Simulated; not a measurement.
Input

```yaml
crystal:
  lattice:
    - [2.2521736835, 0.0, 0.0]
    - [0.0, 2.2521736835, 0.0]
    - [0.0, 0.0, 2.2521736835]
  atoms:
    - { symbol: Co, position: [0.0, 0.0, 0.0] }
hamiltonian:
  xc: r2scan
  pseudopotentials:
    kind: paw
    paw:
      Co: "pseudopotentials/Co.paw"
basis:
  ecutwfc: 500
  fft_grid_basis: typed
kpoints:
  mp_grid: { grid: [23, 23, 23], shift: [0, 0, 0] }
magnetization:
  spin_polarized: false
scf:
  occupations: { method: fermi_dirac, width: 0.1 }
```

and its output:

```
Engine: dft, x86_64-unknown-linux-gnu
Pseudopotentials: kind: paw
Pseudopotential: Co, paw, valence charge 17, recommended cutoff 500 eV (meta_gga) 
Functional definition: r2SCAN
  parameter k0 = 0.174
  parameter k1 = 0.065
  parameter a1 = 4.9479
  exchange = r2scan_x(k0 = k0, k1 = k1, a1 = a1)
  correlation = r2scan_c
Crystal: 1 atoms, lattice volume = 11.424 Å³
Basis set: ecut = 500 eV, 257 PW (Γ), exchange–correlation on 72×72×72 points (64 copies of the dense FFT grid, shifted against one another)
Bands: 13, of which v1, the nominal top of the filled ones, is band 9 counted from 1 (8 counted from 0)
Symmetry: 48 space group operations
Space group: Pm-3m (ITA 221), of the structure as read, at distance tolerance 2.3e-5 Å
k-points: 364 of 12167
Non-local potential: Co, projectors of the file, l = 0: 3, l = 1: 2, l = 2: 3, l = 3: 1
PAW form: soft (Blöchl's): semilocal exchange-correlation on the pseudo side does not see the compensation charge
PAW frozen core: Co, regenerated for the run's functional (the file was generated under x = pbe(κ = 0.804, μ = 0.2195149727645171), c = pbe(β = 0.06672455060314922))
PAW one-centre angular grid: Co, 590 points (default); XC on 160 Gauss nodes
Initial density: superposition of atomic densities (neutral atoms: chi_scale 0, normalization atom), corrected by the library's trained network
Initial wavefunctions: pseudopotential atomic-orbital guess
Functional: x = r2scan, c = r2scan; τ floored in thin density (d = 2e-4 eV/Å³)
SCF iter   1: F=—  HF=-5130.105455 eV  |F-HF|=—  |Δ(HF+E_count)|=         —  Δρ=7.00e-3  dr2=1.77e-3  dr2_τ=2.71e-2  ethr=1.77e-3  ⟨swp⟩=5.0  Hψ=24141  notcnv=0
SCF iter   2: F=—  HF=-5130.164243 eV  |F-HF|=—  |Δ(HF+E_count)|=   5.88e-2  Δρ=1.35e-2  dr2=1.13e-2  dr2_τ=1.53e-4  ethr=1.04e-5  ⟨swp⟩=2.0  Hψ=12376  notcnv=0
SCF iter   3: F=—  HF=-5130.163019 eV  |F-HF|=—  |Δ(HF+E_count)|=   1.22e-3  Δρ=3.77e-3  dr2=8.21e-4  dr2_τ=6.15e-5  ethr=1.04e-5  ⟨swp⟩=2.0  Hψ=9426  notcnv=0
SCF iter   4: F=—  HF=-5130.163079 eV  |F-HF|=—  |Δ(HF+E_count)|=   5.98e-5  Δρ=5.14e-3  dr2=1.68e-3  dr2_τ=1.98e-5  ethr=4.83e-6  ⟨swp⟩=2.0  Hψ=5237  notcnv=0
SCF iter   5: F=—  HF=-5130.162782 eV  |F-HF|=—  |Δ(HF+E_count)|=   2.97e-4  Δρ=1.25e-3  dr2=1.04e-4  dr2_τ=3.65e-6  ethr=4.83e-6  ⟨swp⟩=2.2  Hψ=6282  notcnv=0
SCF iter   6: F=—  HF=-5130.162789 eV  |F-HF|=—  |Δ(HF+E_count)|=   6.60e-6  Δρ=1.77e-4  dr2=1.59e-6  dr2_τ=8.27e-8  ethr=6.12e-7  ⟨swp⟩=2.0  Hψ=6432  notcnv=0
SCF iter   7: F=—  HF=-5130.162782 eV  |F-HF|=—  |Δ(HF+E_count)|=   6.06e-6  Δρ=2.77e-5  dr2=7.39e-8  dr2_τ=2.19e-8  ethr=5.88e-10  ⟨swp⟩=1.8  Hψ=14129  notcnv=0
SCF iter   8: F=—  HF=-5130.162783 eV  |F-HF|=—  |Δ(HF+E_count)|=   5.81e-8  Δρ=5.94e-5  dr2=2.65e-7  dr2_τ=1.45e-9  ethr=4.35e-10  ⟨swp⟩=2.7  Hψ=7714  notcnv=0  recentre
SCF iter   9: F=-5130.162782 eV  HF=-5130.162782 eV  |F-HF|=1.15e-8  |Δ(HF+E_count)|=   3.98e-8  Δρ=1.36e-5  dr2=1.52e-8  dr2_τ=1.18e-10  ethr=4.35e-10  ⟨swp⟩=1.0  Hψ=12661  notcnv=0
SCF 1 converged in 9 iterations: F = -5130.162782 eV  dr2 = 1.52e-8
SCF converged after 9 iterations
Free energy (F): -5130.162782 eV
Harris-Foulkes:  -5130.162782 eV  (|F-HF|=1.15e-8)
Internal energy: -5130.075692 eV  (E = F + TS)
E sigma→0 (E₀):  -5130.119237 eV
Entropy (-TS):   -0.087090 eV (-87.090 meV/atom)
Fermi energy:    17.370440 eV
--- Per-component energies (eV) ---
  E_band       = -283.633724
  E_kinetic    = 457.702381
  E_local      = -3011.997081  (includes V_loc(G=0)·N_el)
  E_nonlocal   = 460.833561
  E_hartree    = 1269.871737
  E_xc         = -157.187006
  E_vxc        = -229.299076  (∫ρ·V_xc dr)
  E_paw        = -1527.668430  (= ΣΔE_a)
  E_vpaw       = -515.333172  (= ΣTr[D̂ρ^β])
  E_aug_tail   = 0.000037  (compensation charges beyond the density's cutoff)
  E_vtau       = 14.707296  (kinetic-family band-sum trace: ∫τ·v_τ [+ j·A + Jᵃ·Aᵃ] dr)
  E_ewald      = -2621.335685
  E_core_change = -0.295206  (= ΣΔE_core)
  E_smearing   = -0.087090  (= −TS)
  E_closure    = 0.000000  (closes the sum)
  Σ components = -5130.162782   (vs F -5130.162782, Δ=0.00e0)
```

Launched by

```sh
dft run input.yaml --threads 1 --pin off --max-ram 3584MiB --backend cpu --events-out ev --progress --plain --runs-dir out
```

On 1 thread of Intel(R) Xeon(R) Platinum 8259CL CPU @ 2.50GHz (Skylake/Cascade Lake) (shared host) this took about 13 s of wall time and 13 s of CPU time.
